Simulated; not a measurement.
**TaF: competing structures**

Level of theory: DFT PBE, scalar-relativistic, plane waves, PAW. Settings: cutoff 420 eV, Γ-centred meshes spaced at most about 0.3 Å⁻¹, and about 0.25 Å⁻¹ or finer for metals (2π included), Gaussian smearing. No spin polarisation.

Formation energies are uncorrected and refer to the elements' standard structures at the same level (F₂ as a molecule).

Temperature and zero-point effects are left out. The comparison covers the computed candidates alone. The k mesh leaves some 4 meV/atom of noise in the energy of each metallic cell. These runs have no spin–orbit coupling, which can matter for Ta.

Invented guesses were relaxed alike, and ends that match in structure were merged. ΔE counts from the first row. Coordination counts F atoms around Ta (those within 1.25 times the shortest such distance or 1.15 times the sum of covalent radii, 1.27 where that leaves under three). The ends were matched against large subsets of the Crystallography Open Database and the Materials Project, so a missing match doesn't prove that a structure is unreported.

```tsv
#	reached from	type and space group	atoms	Å³/atom	coordination	ΔE (meV/atom)	gap on mesh (eV)	in databases
1	ZrBr type (C2/m)	C2/m (No. 12)	4	15.9	Ta 3	0	0.00	no match
2	a cell proposed by chemical analogy	R-3m (No. 166)	4	15.7	Ta 3	92	0.00	no match
3	a cell proposed by chemical analogy	R-3m (No. 166)	4	15.8	Ta 3	92	0.00	no match
4	tungsten carbide type (P-6m2)	P-6m2 (No. 187)	2	14.0	Ta 6	1195	0.00	no match
5	caesium chloride type (Pm-3m)	caesium chloride, Pm-3m (No. 221)	2	14.0	Ta 8	1713	0.00	no match
6	CoSn type (P6/mmm)	P6/mmm (No. 191)	6	17.5	Ta 6	1729	0.00	no match
```

The lowest: Space group C2/m (No. 12), monoclinic, a = 4.894 Å, b = 3.059 Å, c = 8.647 Å, β = 100.5°. Ta is surrounded by 3 F at 2.21–2.24 Å, 6 Ta at 2.84–2.89 Å and 3 Ta at 3.06–3.23 Å; F is surrounded by 3 Ta at 2.21–2.24 Å. Its energy over the elements is −1.70 eV/atom. A negative formation energy is needed for stability but isn't enough: competing phases decide. An observed structure of this formula, if there is one, may be missing.

```
CELL_PARAMETERS angstrom
2.44680 -1.52957 0.00000
2.44680 1.52957 0.00000
-1.57975 0.00000 8.50133
ATOMIC_POSITIONS crystal
Ta 0.82287 0.82287 0.14011
Ta 0.17713 0.17713 0.85989
F 0.21913 0.21913 0.31031
F 0.78087 0.78087 0.68969
```

The second: Space group R-3m (No. 166), trigonal, a = 2.890 Å, c = 26.121 Å. Ta is surrounded by 3 F at 2.23 Å and 9 Ta at 2.89–3.05 Å; around F lie 3 Ta at 2.23 Å. Counting F atoms around Ta, the first and the second both have Ta 3. Cells relaxed within their symmetry can be saddle points. Some types were kept out of the candidates beforehand, so the set may lack a known form.
